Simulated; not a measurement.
# What internal relaxation does to the elastic constants of Ga$_{2}$AsN

These are results of an electronic-structure code, DFT PBE, scalar-relativistic, plane waves, PAW, not measurements. Settings: 420 eV plane-wave cutoff, Γ-centred 12×12×8 mesh, Fermi-Dirac smearing of 0.15 eV. No spin polarisation.

Relaxed structure:
```
CELL_PARAMETERS angstrom
3.62474 0.00000 0.00000
-1.81237 3.13912 0.00000
0.00000 0.00000 6.10068
ATOMIC_POSITIONS crystal
Ga 0.33333 0.66667 0.95757
Ga 0.66667 0.33333 0.55012
As 0.33333 0.66667 0.36734
N 0.66667 0.33333 0.87298
```

The cell was built by swapping an element in a database structure (itself possibly hypothetical) and relaxing; it need not be the stable form of this composition. In a metal, frequencies and elastic constants depend on the k mesh and the smearing, soft modes and shear constants most.

Clamped-ion constants (GPa, Voigt order; atoms follow the strain homogeneously):
C11 = 176.1, C12 = 44.3, C13 = 39.1, C14 = -19.8, C22 = 176.1, C23 = 39.1, C24 = 19.8, C33 = 224.9, C44 = 55.5, C55 = 55.5, C56 = -19.9, C66 = 65.9 GPa; the others vanish.

Question: What are the constants once the atoms relax in each strained cell?

Answer:
```
132.1  64.2  46.9   1.1   0.0   0.0
 64.2 132.1  46.9  -1.1   0.0   0.0
 46.9  46.9 189.9   0.0   0.0   0.0
  1.1  -1.1   0.0  40.6   0.0   0.0
  0.0   0.0   0.0   0.0  40.6   1.1
  0.0   0.0   0.0   0.0   1.1  33.9
```
The Voigt shear modulus goes from 65.7 to 42.8 GPa and the Voigt bulk modulus from 91.4 to 85.6 GPa. Relaxation subtracts ΛᵀK⁻¹Λ/V, with Λ the forces that a strain puts on the atoms and K the zone-centre force constants. At a stable cell this can only lower the diagonal constants, and it acts only for strains that share their symmetry with an optical mode; elsewhere, and where the coupling is weak, the constants hardly move.

Cost: 2 runs of about 41 core-minutes in all, on AMD EPYC 9B45 (Zen 5), Arm Neoverse V1 (shared hosts).